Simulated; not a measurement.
Theory: DFT PBE, scalar-relativistic, plane waves, PAW. Settings: cutoff 420 eV, Γ-centred meshes spaced at most about 0.3 Å⁻¹, and about 0.25 Å⁻¹ or finer for metals (2π included), Gaussian smearing. No spin polarisation.

All energies are static (0 K, no zero-point motion).

Two forms of Ta₂Al₃Sn were relaxed alike.

A.

```xyz
6
Lattice="5.2628 0.0000 0.0000 -2.6314 4.5577 0.0000 0.0000 0.0000 4.7627" Properties=species:S:1:pos:R:3 pbc="T T T"
Ta    0.0000    3.0385    0.0000
Ta    2.6314    1.5192    0.0000
Al    2.6314    0.0000    2.3813
Al   -1.3157    2.2788    2.3813
Al    1.3157    2.2788    2.3813
Sn    0.0000    0.0000    0.0000
```

B.

```xyz
6
Lattice="4.8294 0.0000 0.0000 0.0000 4.4302 2.5078 0.0000 -4.4302 2.5078" Properties=species:S:1:pos:R:3 pbc="T T T"
Ta    0.0000    1.5065    1.6637
Ta    0.0000   -1.5065    1.6637
Al    2.4147    2.8963    2.5048
Al    2.4147   -2.8963    2.5048
Al    0.0000    0.0000    4.2352
Sn    2.4147    0.0000    2.4746
```

Question: Which is lower in energy, and by how much?

Answer: B is lower, by 27 meV/atom. A has space group P6/mmm (No. 191), 19.0 Å³/atom and no gap on its mesh; B has space group Amm2 (No. 38), 17.9 Å³/atom and no gap. Counting all near atoms (those within 1.25 times the shortest distance at each site; a plus sign parts nearer from farther groups), A has Ta 12, Al 8, Sn 6+12 and B has Ta 12, Al 12, Sn 12. The denser one is the lower, and pressure would at first widen the difference. In A, around Ta lie 6 Al at 2.82 Å, 3 Sn at 3.04 Å and 3 Ta at 3.04 Å; around Al lie 4 Al at 2.63 Å and 4 Ta at 2.82 Å; Sn has 6 Ta at 3.04 Å. In B, Ta is surrounded by 7 Al at 2.87–2.98 Å, 3 Ta at 2.88–3.01 Å and 2 Sn at 2.96 Å; Al on a site of symmetry m has 5 Al at 2.85–3.07 Å, 3 Sn at 2.90–2.97 Å and 4 Ta at 2.91–2.93 Å; Sn has 8 Al at 2.90–2.99 Å and 4 Ta at 2.96 Å; 1 more site not described. Origin: A, invented; B, invented, then shaken at random and relaxed again. Shaken at random and relaxed again, A falls into a cell with space group P-62m (No. 189), 14 meV/atom lower, so it is a saddle point or a shallow minimum.

The k mesh leaves some 4 meV/atom of noise in the energy of each metallic cell. These runs have no spin–orbit coupling, which can matter for Ta. Cells without such a test can be saddle points.
